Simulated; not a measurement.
# 3-layer 2H-WSTe (2H stacking) in a perpendicular field

Wanted: the out-of-plane response of the 3-layer 2H-WSTe (2H stacking). A positive field points along +c.

Calculated with an electronic-structure code; plane-wave DFT, PBE-D3(BJ), built-in PAW (set soft_1); PAW set soft_1.

### Step 1. The starting structure

The cell holds 9 atoms: 3 Te, 3 W and 3 S. Its edges and angles: a = 3.365 Å, b = 3.365 Å, c = 65.841 Å, α = 90.0°, β = 90.0°, γ = 120.0°. Regions: layer 1: 2H-WSTe, 3 atoms (1 Te, 1 W and 1 S); layer 2: 2H-WSTe, 3 atoms (1 Te, 1 W and 1 S); layer 3: 2H-WSTe, 3 atoms (1 Te, 1 W and 1 S). Vacuum lies along c.

Structure file:

```cif
data_structure
_symmetry_space_group_name_H-M 'P 1'
_symmetry_Int_Tables_number 1
_cell_length_a 3.3650
_cell_length_b 3.3650
_cell_length_c 65.8410
_cell_angle_alpha 90.000
_cell_angle_beta 90.000
_cell_angle_gamma 120.000
_cell_volume 645.65
loop_
_atom_site_label
_atom_site_type_symbol
_atom_site_fract_x
_atom_site_fract_y
_atom_site_fract_z
_atom_site_occupancy
Te1 Te 0.33333 0.66667 0.36755 1
W2 W 0.00000 0.00000 0.39939 1
S3 S 0.33333 0.66667 0.42396 1
Te4 Te 0.00000 0.00000 0.47180 1
W5 W 0.33333 0.66667 0.50363 1
S6 S 0.00000 0.00000 0.52820 1
Te7 Te 0.33333 0.66667 0.57604 1
W8 W 0.00000 0.00000 0.60788 1
S9 S 0.33333 0.66667 0.63245 1
```

### Step 2. Relaxing the slab

The starting cell is a guess, so the in-plane lattice and the atoms are relaxed first, with the slab cut off from its images along the normal.

input.yaml reads:

```yaml
crystal:
  lattice:
    - [3.365, 0.0, 0.0]
    - [-1.6825, 2.9141754837, 0.0]
    - [0.0, 0.0, 65.8409505745]
  atoms:
    - { symbol: Te, position: [0.3333333333, 0.6666666667, 0.3675524091] }
    - { symbol: W, position: [0.0, 0.0, 0.3993886556] }
    - { symbol: S, position: [0.3333333333, 0.6666666667, 0.4239557593] }
    - { symbol: Te, position: [0.0, 0.0, 0.4717983249] }
    - { symbol: W, position: [0.3333333333, 0.6666666667, 0.5036345714] }
    - { symbol: S, position: [0.0, 0.0, 0.5282016751] }
    - { symbol: Te, position: [0.3333333333, 0.6666666667, 0.5760442407] }
    - { symbol: W, position: [0.0, 0.0, 0.6078804873] }
    - { symbol: S, position: [0.3333333333, 0.6666666667, 0.6324475909] }
  periodic: [true, true, false]
kpoints:
  mp_grid: { grid: [12, 12, 1] }
hamiltonian:
  xc: pbe
  dispersion: d3bj
  pseudopotentials: { kind: paw, paw: { folder: soft_1 } }
scf:
  occupations: { method: fermi_dirac, width: 0.05 }
  convergence: { dr2_threshold: 1.0e-09 }
relax:
  f_tol: 0.004
  max_steps: 90
  cell: {}
output:
  write_potential: true
  write_density: true
  volumetric_format: npy
```

Run with:

```console
dft run input.yaml --threads 4 --pin off --max-ram 8192MiB --backend cpu --events-out ev --progress --plain --runs-dir out
```

Numbers of over 12 decimals in the logs are rounded to 6 here.

What it wrote:

```text
Warning: relax.cell: scf.convergence.dr2_threshold = 1e-9 eV is looser than the 1.19520996767e-10 eV advised for a relaxation that steers and ends on the stress (1e-10 eV for each atom of the cell: 9, times the square of relax.cell.stress_2d_tol = 0.05 N/m over 27.4 Å (the atoms' height at the walk's start and 5 Å past either face), 1.822e-2 GPa, over a crystal's default 0.05). What an SCF threshold leaves in a stress goes as its square root, and in the free energy as the threshold itself, and one threshold admits the most on a small cell: [figures from the program's tests cut] Set scf.convergence.dr2_threshold to 1.19520996767e-10 eV or tighter. [rest of the remark cut]
Engine: dft, aarch64-unknown-linux-gnu
Pseudopotentials: kind: paw
Pseudopotential: Te, paw, valence charge 16, recommended cutoff 420 eV (normal), soft_1/Te.paw
Pseudopotential: W, paw, valence charge 14, recommended cutoff 420 eV (normal), soft_1/W.paw
Pseudopotential: S, paw, valence charge 6, recommended cutoff 420 eV (normal), soft_1/S.paw
Functional definition: PBE
  parameter kappa = 0.804
  parameter beta = 0.066725
  exchange = pbe_x(kappa = kappa, mu = beta*pi^2/3)
  correlation = pbe_c(beta = beta)
Crystal: 9 atoms, lattice volume = 645.650 Å³
Basis set: ecut = 420 eV, 12737 PW (Γ), exchange–correlation on 48×48×900 points (8 copies of the dense FFT grid, shifted against one another)
Bands: 65, of which v1, the nominal top of the filled ones, is band 54 counted from 1 (53 counted from 0)
Symmetry: 6 space group operations
Space group: P3m1 (ITA 156), of the structure as read, at distance tolerance 8.6e-5 Å
k-points: 19 of 144 (time reversal used)
Non-local potential: Te, projectors of the file, l = 0: 2, l = 1: 2, l = 2: 2, l = 3: 1
Non-local potential: W, projectors of the file, l = 0: 3, l = 1: 2, l = 2: 2, l = 3: 1
Non-local potential: S, projectors of the file, l = 0: 2, l = 1: 2, l = 2: 1
PAW form: soft (Blöchl's): semilocal exchange-correlation on the pseudo side does not see the compensation charge
PAW one-centre angular grid: Te, 590 points (default); XC on 64 Gauss nodes
PAW one-centre angular grid: W, 590 points (default); XC on 64 Gauss nodes
PAW one-centre angular grid: S, 110 points (default); XC on 64 Gauss nodes
Initial density: superposition of atomic densities (neutral atoms: chi_scale 0, normalization atom)
Initial wavefunctions: pseudopotential atomic-orbital guess
Functional: x = pbe(κ = 0.804, μ = 0.219515), c = pbe(β = 0.066725)
SCF iter   1: F=—  HF=-54811.515165 eV  |F-HF|=—  |Δ(HF+E_count)|=         —  Δρ=1.95e-2  dr2=1.19e1  ethr=3.10e-3  ⟨swp⟩=13.9  Hψ=7813  notcnv=0
preconditioner: auto → Resta (q_TF=auto, 2.025 Å⁻¹)  ε∞=3.1  [insulator: Δε(μ)=1.045 eV  Ē_g=7.477 eV  σ=0.050 eV  W_gap=1.00  n_scr=42 (ndim 8)  ℏωp=10.7 eV  f_vac=0.676  D(μ)=0.00/eV (n_scr^D=0)  ε∞_Penn≈3.1  vacuum switching on, ρ_ref=4.1e-3 e/Å³]
SCF iter   2: F=—  HF=-54842.242210 eV  |F-HF|=—  |Δ(HF+E_count)|=    3.07e1  Δρ=9.11e-2  dr2=1.05e4  ethr=3.10e-3  ⟨swp⟩=9.3  Hψ=3526  notcnv=0  defer=99  recentre
preconditioner: auto → LDOS  [metal: Δε(μ)=0.010 eV  Ē_g=7.579 eV  σ=0.050 eV  W_gap=0.05  n_scr=42 (ndim 8)  ℏωp=10.7 eV  f_vac=0.675  D(μ)=7.75/eV (n_scr^D=30)  β→1.0]
SCF iter   3: F=—  HF=-54811.338686 eV  |F-HF|=—  |Δ(HF+E_count)|=    3.09e1  Δρ=1.83e-2  dr2=1.04e1  ethr=3.10e-3  ⟨swp⟩=5.8  Hψ=2859  notcnv=0  defer=36
SCF iter   4: F=—  HF=-54811.188918 eV  |F-HF|=—  |Δ(HF+E_count)|=   1.50e-1  Δρ=1.76e-2  dr2=8.93e0  ethr=3.10e-3  ⟨swp⟩=2.1  Hψ=1616  notcnv=0  defer=41
SCF iter   5: F=—  HF=-54810.757615 eV  |F-HF|=—  |Δ(HF+E_count)|=   4.31e-1  Δρ=1.42e-2  dr2=5.75e0  ethr=3.10e-3  ⟨swp⟩=2.9  Hψ=1808  notcnv=0  defer=39
SCF iter   6: F=—  HF=-54810.167722 eV  |F-HF|=—  |Δ(HF+E_count)|=   5.90e-1  Δρ=6.59e-3  dr2=5.88e-1  ethr=3.10e-3  ⟨swp⟩=4.3  Hψ=2153  notcnv=0  defer=39
SCF iter   7: F=—  HF=-54810.366811 eV  |F-HF|=—  |Δ(HF+E_count)|=   1.99e-1  Δρ=1.06e-2  dr2=1.01e2  ethr=5.44e-4  ⟨swp⟩=5.3  Hψ=3039  notcnv=0  defer=53  recentre
SCF iter   8: F=—  HF=-54810.134942 eV  |F-HF|=—  |Δ(HF+E_count)|=   2.32e-1  Δρ=2.69e-3  dr2=2.87e0  ethr=5.44e-4  ⟨swp⟩=3.8  Hψ=1791  notcnv=0  defer=49
SCF iter   9: F=—  HF=-54810.118904 eV  |F-HF|=—  |Δ(HF+E_count)|=   1.60e-2  Δρ=1.63e-3  dr2=3.98e-1  ethr=5.44e-4  ⟨swp⟩=2.7  Hψ=1782  notcnv=0  defer=33
SCF iter  10: F=—  HF=-54810.117527 eV  |F-HF|=—  |Δ(HF+E_count)|=   1.38e-3  Δρ=1.14e-3  dr2=1.19e-1  ethr=3.68e-4  ⟨swp⟩=3.0  Hψ=1758  notcnv=0  defer=34
SCF iter  11: F=—  HF=-54810.114393 eV  |F-HF|=—  |Δ(HF+E_count)|=   3.13e-3  Δρ=4.94e-4  dr2=8.16e-2  ethr=1.10e-4  ⟨swp⟩=2.5  Hψ=1651  notcnv=0  defer=33
SCF iter  12: F=—  HF=-54810.113116 eV  |F-HF|=—  |Δ(HF+E_count)|=   1.28e-3  Δρ=2.59e-4  dr2=1.75e-2  ethr=7.55e-5  ⟨swp⟩=1.1  Hψ=1270  notcnv=0  defer=33
SCF iter  13: F=—  HF=-54810.113130 eV  |F-HF|=—  |Δ(HF+E_count)|=   1.48e-5  Δρ=1.22e-4  dr2=3.19e-3  ethr=1.62e-5  ⟨swp⟩=1.7  Hψ=1366  notcnv=0  defer=33
SCF iter  14: F=—  HF=-54810.113225 eV  |F-HF|=—  |Δ(HF+E_count)|=   9.49e-5  Δρ=7.48e-5  dr2=2.37e-4  ethr=2.96e-6  ⟨swp⟩=2.0  Hψ=1508  notcnv=0  defer=33
SCF iter  15: F=—  HF=-54810.113445 eV  |F-HF|=—  |Δ(HF+E_count)|=   2.20e-4  Δρ=1.96e-4  dr2=4.84e-3  ethr=2.20e-7  ⟨swp⟩=3.3  Hψ=2587  notcnv=0  defer=33
SCF iter  16: F=—  HF=-54810.113252 eV  |F-HF|=—  |Δ(HF+E_count)|=   1.93e-4  Δρ=5.62e-5  dr2=5.60e-4  ethr=2.20e-7  ⟨swp⟩=2.9  Hψ=2284  notcnv=0  defer=33
SCF iter  17: F=—  HF=-54810.113246 eV  |F-HF|=—  |Δ(HF+E_count)|=   6.35e-6  Δρ=7.85e-6  dr2=2.74e-6  ethr=2.20e-7  ⟨swp⟩=2.0  Hψ=1785  notcnv=0  defer=33
SCF iter  18: F=—  HF=-54810.113045 eV  |F-HF|=—  |Δ(HF+E_count)|=   2.01e-4  Δρ=5.14e-6  dr2=1.78e-6  ethr=2.54e-9  ⟨swp⟩=4.2  Hψ=2715  notcnv=0  defer=33
SCF iter  19: F=—  HF=-54810.113045 eV  |F-HF|=—  |Δ(HF+E_count)|=   5.16e-8  Δρ=2.90e-6  dr2=3.25e-7  ethr=1.65e-9  ⟨swp⟩=2.8  Hψ=1912  notcnv=0  defer=33
SCF iter  20: F=—  HF=-54810.113045 eV  |F-HF|=—  |Δ(HF+E_count)|=   2.27e-8  Δρ=6.78e-7  dr2=2.77e-8  ethr=3.01e-10  ⟨swp⟩=3.1  Hψ=2093  notcnv=0  defer=33
SCF iter  21: F=—  HF=-54810.113045 eV  |F-HF|=—  |Δ(HF+E_count)|=   1.96e-9  Δρ=5.12e-7  dr2=6.87e-9  ethr=2.56e-11  ⟨swp⟩=3.1  Hψ=2254  notcnv=0  defer=33
SCF iter  22: F=-54810.113045 eV  HF=-54810.113045 eV  |F-HF|=1.98e-9  |Δ(HF+E_count)|=  1.67e-10  Δρ=1.79e-7  dr2=3.55e-10  ethr=1.00e-12  ⟨swp⟩=11.4  Hψ=10881  notcnv=0
SCF 1 converged in 22 iterations: F = -54810.113045 eV  dr2 = 3.55e-10
[...]
relax step   4: F+E_penalty+E_count = -54811.33358131 eV  Δ(F+E_penalty+E_count) = -3.210e-2 eV  max|allowed force component| = 7.467e-2 eV/Å  Δτ_max = 0.1946 Å  P = -0.077 N/m  Ω = 629.655 Å³  energy of the carried Pulay correction = +1.124e-3 eV  fix = [c, alpha, beta]  reactions: c -0.000 N/m  (13 SCF iters, accepted)
[...]
relax step   5: F+E_penalty+E_count = -54811.33588042 eV  Δ(F+E_penalty+E_count) = -2.299e-3 eV  max|allowed force component| = 2.750e-2 eV/Å  Δτ_max = 0.0989 Å  P = +0.143 N/m  Ω = 629.721 Å³  energy of the carried Pulay correction = +1.120e-3 eV  fix = [c, alpha, beta]  reactions: c +0.000 N/m  (13 SCF iters, accepted)
[...]
relax step   6: F+E_penalty+E_count = -54811.33653817 eV  Δ(F+E_penalty+E_count) = -6.577e-4 eV  max|allowed force component| = 6.350e-3 eV/Å  Δτ_max = 0.0232 Å  P = -0.085 N/m  Ω = 630.494 Å³  energy of the carried Pulay correction = +1.065e-3 eV  fix = [c, alpha, beta]  reactions: c -0.000 N/m  (12 SCF iters, accepted)
[...]
relax step   7: F+E_penalty+E_count = -54811.33661013 eV  Δ(F+E_penalty+E_count) = -7.197e-5 eV  max|allowed force component| = 2.765e-3 eV/Å  Δτ_max = 0.0074 Å  P = +0.016 N/m  Ω = 630.223 Å³  energy of the carried Pulay correction = +1.084e-3 eV  fix = [c, alpha, beta]  reactions: c +0.000 N/m  (10 SCF iters, accepted)
Initial wavefunctions: pseudopotential atomic-orbital guess (no wavefunctions were taken with the density)
iter 1 solved again at ethr=3.98e-7 eV; its pass at ethr=3.10e-3 eV (dr2=4.30e-4 eV) is discarded
SCF iter   1: F=—  HF=-54811.335598 eV  |F-HF|=—  |Δ(HF+E_count)|=         —  Δρ=1.99e-5  dr2=5.06e-7  ethr=3.98e-7  ⟨swp⟩=6.6  Hψ=13848  notcnv=0
eigensolver tolerance schedule: the retry pair's looser diagonalisation over-reported the residual by 848.49 of it (diagonalisation noise at 0.12 of the residual, at the tolerance the schedule requests for it); recorded, not acted on — ethr = c·dr2/N_el stays at c = 1.0e-1
preconditioner: auto → LDOS  [metal: Δε(μ)=0.094 eV  Ē_g=7.832 eV  σ=0.050 eV  W_gap=0.42  n_scr=42 (ndim 8)  ℏωp=10.9 eV  f_vac=0.695  D(μ)=1.30/eV (n_scr^D=12)  β→1.0]
SCF iter   2: F=—  HF=-54811.335397 eV  |F-HF|=—  |Δ(HF+E_count)|=   2.01e-4  Δρ=6.63e-6  dr2=6.54e-7  ethr=4.69e-10  ⟨swp⟩=5.5  Hψ=4329  notcnv=0
SCF iter   3: F=—  HF=-54811.335397 eV  |F-HF|=—  |Δ(HF+E_count)|=   4.86e-8  Δρ=4.84e-6  dr2=1.14e-6  ethr=4.69e-10  ⟨swp⟩=4.3  Hψ=3188  notcnv=0
SCF iter   4: F=—  HF=-54811.335397 eV  |F-HF|=—  |Δ(HF+E_count)|=   1.11e-7  Δρ=2.04e-6  dr2=6.62e-8  ethr=4.69e-10  ⟨swp⟩=3.0  Hψ=1912  notcnv=0
SCF iter   5: F=—  HF=-54811.335397 eV  |F-HF|=—  |Δ(HF+E_count)|=   6.96e-9  Δρ=7.76e-7  dr2=1.58e-8  ethr=6.13e-11  ⟨swp⟩=3.1  Hψ=2407  notcnv=0
SCF iter   6: F=—  HF=-54811.335397 eV  |F-HF|=—  |Δ(HF+E_count)|=  1.53e-10  Δρ=2.80e-7  dr2=2.21e-9  ethr=1.47e-11  ⟨swp⟩=3.2  Hψ=2343  notcnv=0
SCF iter   7: F=-54811.335397 eV  HF=-54811.335397 eV  |F-HF|=2.40e-10  |Δ(HF+E_count)|=   1.79e-9  Δρ=1.16e-7  dr2=2.36e-10  ethr=1.00e-12  ⟨swp⟩=17.2  Hψ=10523  notcnv=0
SCF 8 converged in 7 iterations: F = -54811.335397 eV  dr2 = 2.36e-10
relax step   8: F+E_penalty+E_count = -54811.33539712 eV  Δ(F+E_penalty+E_count) = +1.213e-3 eV  max|allowed force component| = 2.955e-3 eV/Å  Δτ_max = 0.0000 Å  P = +0.026 N/m  Ω = 630.223 Å³  fix = [c, alpha, beta]  reactions: c +0.000 N/m  stress off target by 2.57e-2 N/m on what of the cell is left free  SCF on the basis re-selected at this cell (its energy is not comparable with the rows above)  (7 SCF iters)
basis re-selected at this cell: Δ(F+E_penalty+E_count) = +1.213e-3 eV, ΔP = +0.009 N/m vs the last step (what re-selecting the basis moved, of the pressure what is left beyond the Pulay correction that the steps carried, after the strain that the cell walked since its last selection, with what the two solves' SCF thresholds leave and, on support functions, any second-order correction that the steps lacked; it is no m [...]
WARN: The output density's exchange-correlation potential varies sharply where the density is thin. Do not read a vacuum level from v_tot or v_xc, or from such a field of the output density. On a cell that repeats whose density bears no net charge and no dipole along the vacuum's axis use v_es (v_loc + v_h of the components); under efield.dipole_correction with no amplitude use v_es + v_field, which holds any externa [...]
SCF converged after 7 iterations
Free energy (F): -54811.335397 eV
Harris-Foulkes:  -54811.335397 eV  (|F-HF|=2.40e-10)
Internal energy: -54811.324412 eV  (E = F + TS)
E sigma→0 (E₀):  -54811.329904 eV
Entropy (-TS):   -0.010986 eV (-1.221 meV/atom)
Fermi energy:    -4.379953 eV
--- Per-component energies (eV) ---
  E_band       = -3055.386655
  E_kinetic    = 2105.690844
  E_local      = -1130262.974613  (includes V_loc(G=0)·N_el)
  E_nonlocal   = 227.935231
  E_hartree    = 563915.626939
  E_xc         = -1438.748522
  E_vxc        = -1250.502822  (∫ρ·V_xc dr)
  E_paw        = -41574.722760  (= ΣΔE_a)
  E_vpaw       = -1706.789175  (= ΣTr[D̂ρ^β])
  E_aug_tail   = 0.000705  (compensation charges beyond the density's cutoff)
  E_ewald      = 552219.886245
  E_disp       = -4.018480  (pairwise vdW)
  E_smearing   = -0.010986  (= −TS)
  E_closure    = 0.000000  (closes the sum)
  Σ components = -54811.335397   (vs F -54811.335397, Δ=0.00e0)
--- Forces (eV/Å), atoms counted from 1 ---
  atom   1  Te     0.00000000     0.00000000    -0.00235280
  atom   2  W      0.00000000     0.00000000    -0.00076674
  atom   3  S      0.00000000    -0.00000000     0.00257448
  atom   4  Te    -0.00000000     0.00000000    -0.00025577
  atom   5  W     -0.00000000    -0.00000000    -0.00167373
  atom   6  S      0.00000000     0.00000000     0.00187907
  atom   7  Te    -0.00000000    -0.00000000    -0.00124487
  atom   8  W      0.00000000     0.00000000    -0.00110996
  atom   9  S      0.00000000     0.00000000     0.00295506
  max |Σ_I F_I| component: 4.73e-6 eV/Å
--- 2D stress c σ (N/m, compression-positive) ---
        0.025716      -0.000000       0.000000
        0.000000       0.025716       0.000000
        0.000000       0.000000       0.000000
  P = ½ c Tr σ = 0.0257 N/m
--- Band table (eV; the first three rows and the last of 19) ---
  k-point 0: bands = [... 50 lower, -5.2254, -5.2254, -4.7125, -4.3094, -2.9477, -2.9477, -2.3388, -2.3388, ... 7 higher]
  k-point 1: bands = [... 50 lower, -5.3428, -5.3226, -4.7820, -4.4031, -2.9966, -2.8805, -2.4716, -2.3806, ... 7 higher]
  k-point 2: bands = [... 50 lower, -5.7801, -5.4717, -5.1987, -4.6767, -3.5303, -2.9572, -2.9422, -2.6460, ... 7 higher]
  k-point 18: bands = [... 50 lower, -6.5620, -5.9126, -5.3162, -4.6826, -4.2156, -3.6046, -3.3542, -2.9823, ... 7 higher]
  the weakly bound empty levels are not read free of the cell's end (no_gap_told)
--- Relaxed structure (7 steps of the walk, 7 accepted, 1 SCFs on fresh bases) ---
  F+E_penalty+E_count = -54811.33539712 eV   max|allowed force component| = 2.955e-3 eV/Å   (the final SCF, on the basis selected at the relaxed cell)
  cell:  # Å, volume = 630.2227 Å³
    - [3.324556, 0, 0]
    - [-1.662278, 2.879150, 0]
    - [0, 0, 65.8409505745]
  atoms:
    - { symbol: Te, position: [0.333333, 0.666667, 0.376086] }
    - { symbol: W, position: [8.583538350199335e-18, -2.1701890401338497e-17, 0.405316] }
    - { symbol: S, position: [0.333333, 0.666667, 0.427882] }
    - { symbol: Te, position: [3.5593329508321934e-18, -2.1701890401338497e-17, 0.474256] }
    - { symbol: W, position: [0.333333, 0.666667, 0.503455] }
    - { symbol: S, position: [-3.1852711414191867e-18, -2.1701890401338494e-17, 0.526002] }
    - { symbol: Te, position: [0.333333, 0.666667, 0.572307] }
    - { symbol: W, position: [-9.159627031411228e-18, -2.1701890401338497e-17, 0.601556] }
    - { symbol: S, position: [0.333333, 0.666667, 0.624044] }
```

It took 3.4 min on 4 threads of Arm Neoverse V2, shared host; peak memory 1.5 GiB; 13 min of CPU time.

The steps of the relaxation:

| step | energy less that of the first step (eV) | largest force component (eV/Å) | volume (Å³) |
| --- | --- | --- | --- |
| 1 | 0.0000 | 2.1355 | 645.65 |
| 2 | -1.0832 | 0.9246 | 631.59 |
| 3 | -1.1884 | 0.1811 | 628.20 |
| 4 | -1.2205 | 0.0747 | 629.66 |
| 5 | -1.2228 | 0.0275 | 629.72 |
| 6 | -1.2235 | 0.0063 | 630.49 |
| 7 | -1.2236 | 0.0028 | 630.22 |
| 8* | -1.2224 | 0.0030 | 630.22 |

Relaxation steps marked * repeat the geometry before them on a plane-wave basis chosen anew for their cell, so energy and pressure can jump there.

Forces are held to the 6 operations that the run works with; a distortion that breaks them can't arise in this run.

| cell as run | before | after | change |
| --- | --- | --- | --- |
| a (Å) | 3.365 | 3.325 | -1.2 % |
| b (Å) | 3.365 | 3.325 | -1.2 % |

The atoms that moved most (Å, along periodic axes as changes of fractional coordinates times the final cell, across vacuum about the mean position):

| atom | dx | dy | dz | length |
| --- | --- | --- | --- | --- |
| Te1 | 0.000 | 0.000 | 0.562 | 0.562 |
| S9 | 0.000 | 0.000 | -0.553 | 0.553 |
| W8 | 0.000 | 0.000 | -0.416 | 0.416 |
| W2 | 0.000 | 0.000 | 0.390 | 0.390 |
| S3 | 0.000 | 0.000 | 0.259 | 0.259 |
| Te7 | 0.000 | 0.000 | -0.246 | 0.246 |
| Te4 | 0.000 | 0.000 | 0.162 | 0.162 |
| S6 | 0.000 | 0.000 | -0.145 | 0.145 |

Numbers from this step:

* energy at zero smearing: -54811.3299 eV

The lattice constant a goes from 3.365 to 3.325 Å.

(Part 1 of 2 ends here.)

[Logs are printed without paths, hosts, clocks, repeated set-up lines and the standing remarks that a program may print on its own settings, such as how far it seeks lower states.]

[Hosts, paths, dates, database ids (printed as entryN), source tags and the programs' standing remarks are cut or masked in the printed files.]

[Maps of the electrostatic potential energy from the program leave out the sawtooth potential of an applied field or a dipole correction, so their vacuum need not be flat; planar profiles and work functions include it.]
